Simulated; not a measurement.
Stackings of close-packed layers of SnTe (capitals for Sn, lower case for the other element), each relaxed to a stress under 0.05 GPa; energies count from the stacking AcBaCb (R-3m).

Computed with an electronic-structure code, DFT PBE, scalar-relativistic, plane waves, PAW.

Plane waves to 420 eV, a k mesh through Γ of 12×12×6 on the computed 4-atom cell and Gaussian smearing (0.01 eV); no spin polarisation.

Start (AcBc):

```
CELL_PARAMETERS angstrom
4.53238 0.00000 0.00000
-2.26619 3.92516 0.00000
0.00000 0.00000 7.40297
ATOMIC_POSITIONS crystal
Sn 0.00000 0.00000 0.00000
Te 0.66667 0.33333 0.25000
Sn 0.33333 0.66667 0.50000
Te 0.66667 0.33333 0.75000
```

Task: What does the relaxation give?

Result: The free energy falls by 50 meV/atom.

* excess energy (meV/atom): 104.7
* spacing of like layers (Å): 4.001
* a (Å): 4.385
* gap on the mesh (eV): 0

Relaxed structure:
```yaml
crystal:
  lattice:
    - [4.38481, 0.00000, 0.00000]
    - [-2.19240, 3.79735, 0.00000]
    - [0.00000, 0.00000, 8.00242]
  atoms:
    - { symbol: Sn, position: [0.00000, 0.00000, 0.00000] }
    - { symbol: Te, position: [0.66667, 0.33333, 0.25000] }
    - { symbol: Sn, position: [0.33333, 0.66667, 0.50000] }
    - { symbol: Te, position: [0.66667, 0.33333, 0.75000] }
```

Spin-orbit coupling is left out, which matters for the bands of heavy elements. The smearing is narrow for a metal on this mesh.

Small energy differences in metals hang on the k mesh (about 10 mJ/m² or 1 to 2 meV/atom on the mesh of the relaxation).

Time: 110 s on 1 thread of Arm Neoverse V1, with other jobs on the host, peak memory 0.56 GiB.